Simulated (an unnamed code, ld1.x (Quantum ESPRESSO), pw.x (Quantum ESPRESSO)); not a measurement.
pw.x on sc Hf: one setting changed

Potential: norm-conserving RRKJ (Kleinman–Bylander form), ld1.x (Quantum ESPRESSO) 7.5, PBEsol; core [Xe] 4f14, reference 5d2 6s1.75 6p0; waves: 6p (bound, empty): rc 3.25 bohr; 5d (bound): rc 2.80 bohr; 6s (bound): rc 2.25 bohr; local part: the s channel; core correction: a·sin(br)/r model core inside 1.85 bohr.

The reference run (k-mesh 11³, cutoffs 50/200 Ry, Fermi–Dirac 0.01 Ry, mixing_beta 0.4, conv_thr 1e-9, no spin) gives -0.00 GPa at 23.762 Å³/atom, where all-electron LAPW gives -0.53 GPa. This run, with its own iteration cap, changes ecutwfc (ecutrho with it) to 3, a wrong or extreme entry chosen on purpose.

```
&control
  calculation='scf', prefix='x', pseudo_dir='./', outdir='./tmp', tstress=.true., disk_io='none'
/
&system
  ibrav=0, nat=1, ntyp=1, ecutwfc=3, ecutrho=12, nbnd=9,
  occupations='smearing', smearing='fd', degauss=0.01
/
&electrons
  conv_thr=1e-09, mixing_beta=0.4, electron_maxstep=70
/
ATOMIC_SPECIES
Hf 1.0 Hf.UPF
CELL_PARAMETERS angstrom
  2.87493258 0.00000000 0.00000000
  0.00000000 2.87493258 0.00000000
  0.00000000 0.00000000 2.87493258
ATOMIC_POSITIONS crystal
Hf 0.0000 0.0000 0.0000
K_POINTS automatic
11 11 11 0 0 0
```

```bash
pw.x < Hf.scf.in > Hf.scf.out
```

Question: How does the run end?

Answer: It stops with "memory_report: more bands than PWs!".

```
Message from routine setup:
     using ibrav=0 with symmetry is DISCOURAGED, use correct ibrav instead
     lattice parameter (alat)  =       5.4328  a.u.
     unit-cell volume          =     160.3539 (a.u.)^3
     number of electrons       =         4.00
     number of Kohn-Sham states=            9
     kinetic-energy cutoff     =       3.0000  Ry
     charge density cutoff     =      12.0000  Ry
     scf convergence threshold =      1.0E-09
     Exchange-correlation= PBESOL
     number of k points=    56  Fermi-Dirac smearing, width (Ry)=  0.0100
     Error in routine memory_report (1):
     more bands than PWs!
```

The run took about 0.1 s on one core of a shared host (Neoverse-V1, 32 threads, 247 GiB, load 32).
